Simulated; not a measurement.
This CdBr2 structure is the end of a relaxation. The cell was found from a structure generator's guess, not taken from experiment.

These are results of an electronic-structure code, DFT PBE, scalar-relativistic, plane waves, PAW, not measurements. Cutoff 420 eV, Γ-centred mesh, Gaussian smearing, no spin polarisation.

```
CELL_PARAMETERS angstrom
6.19824 0.00000 0.00000
-3.09912 5.36784 0.00000
0.00000 0.00000 8.82424
ATOMIC_POSITIONS crystal
Cd 0.00000 0.00000 0.50000
Br 0.00000 0.00000 0.22743
Br 0.00000 0.00000 0.77257
```

Formation energies are uncorrected and refer to the elements' standard structures at the same level. The references include crystalline Br.

Question: Find its symmetry and describe it.

Answer: P6/mmm (No. 191). Conventional cell: a = 6.198 Å, c = 8.824 Å. Cd has 2 Br at 2.41 Å; Br is surrounded by 1 Cd at 2.41 Å.

Question: How far does it lie from the elements in energy?

Answer: −0.553 eV/atom. It lies below the elements, which doesn't yet make it stable against other compounds or structures.

Question: Is it a metal?

Answer: No, the gap on the 6×6×4 mesh is 3.29 eV.

The last run used a 6×6×4 mesh (in the run's order of axes) for its 3-atom cell and Gaussian smearing of 0.02 eV. No dispersion correction is applied, so the spacing and binding between layers, chains or molecules are poorly described. Kohn–Sham gaps at this level usually fall short of measured ones. The reference form of Br is held partly by dispersion forces, which this level lacks. A structure relaxed within its symmetry needn't be a true minimum.

Wall-clock times with 3 atoms in the input, where recorded: PBE single point, 1.9 s; PBE cell relaxation (3 runs), 17 to 81 s each. They ran on one thread of Arm Neoverse V1. Launch command: `dft run input.yaml --threads 1 --pin off --max-ram 2048MiB --backend cpu --events-out ev --progress --plain --runs-dir out`. Each time covers all that its run computed. The hosts were shared, so the times are rough. The program was a development build.
